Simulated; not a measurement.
**Cold compression of TiRu**

```
Ti Ru
1.0
     3.06700    0.00000    0.00000
     0.00000    3.06700    0.00000
     0.00000    0.00000    3.06700
Ti Ru
1 1
Direct
  0.50000 0.50000 0.50000
  0.00000 0.00000 0.00000
```

The base volume is that of a database entry, with shape and atoms relaxed on PAW files at held volume, so it needn't be at zero pressure; the structure needn't be the stable phase, at rest or compressed.

Its volume is scaled, and at each volume shape and atoms are relaxed on PAW files; all methods then take that cell.

Level of theory: DFT with PBE, scalar-relativistic, in the program; a Γ-centred 12×12×12 k mesh, Fermi–Dirac smearing of 0.05 eV, no spin polarisation. LAPW: all electrons, basis error target 1 meV/atom; PAW: frozen-core files, cutoff 420 eV.

Energies are extrapolated to zero smearing and count from the unscaled cell; pressure is positive in compression; gaps take the mesh and a band path. No temperature or zero-point motion is included.

```
V/V0  V (Å³/atom)  P LAPW (GPa)  ΔE LAPW (eV/atom)  P PAW − LAPW (GPa)  ΔE PAW − LAPW (meV/atom)  space group  shortest distance (Å)
1.00        14.42          3.09              0.000                0.05                       0.0        Pm-3m                  2.656
0.75        10.82         121.6                  ?                0.04                       1.4        Pm-3m                  2.413
0.60         8.65         326.3              3.934               -0.11                       1.0        Pm-3m                  2.240
0.45         6.49         871.7             11.385               -2.96                     -10.5        Pm-3m                  2.035
```

Problem. Fill in "ΔE LAPW (eV/atom)" for the row "0.75".

Solution. 1.113.

Problem. From the table, what is the rise of the enthalpy H = E + pV up to the last row, and how stiff is the crystal between the last two rows?

Solution. ΔH = 11.385 eV + (871.7 GPa × 6.49 Å³ − 3.09 GPa × 14.42 Å³) × 0.006242 eV/(GPa·Å³) = 46.42 eV/atom, of which pV makes 75 %. The mean bulk modulus there is −ΔP/Δln V = 1900 GPa.

Problem. How do the Löwdin populations by LAPW change from the unscaled cell to the last row?

Solution. Ti 3s 1.96 → 1.86, Ti 4s 0.82 → 0.45, Ti 3p 5.99 → 5.91, Ti 3d 2.84 → 3.94, Ru 4s 1.95 → 1.85, Ru 5s 0.84 → 0.51, Ru 4p 5.99 → 5.91, Ru 4d 7.41 → 7.46 electrons an atom. These are projections on the shells that the free atoms fill; 0.20 e a cell lies outside them at the start and 0.12 e at the end.

Time and hardware: 8 timed runs behind this (inputs of 2 atoms) took 4.4 to 32 s of wall time each (median 18 s), on one thread of Arm Neoverse V1. Launch command: `dft run input.yaml --threads 1 --pin off --max-ram 2048MiB --backend cpu --events-out ev --progress --plain --runs-dir out`. The hosts were shared, and the program was a development build.
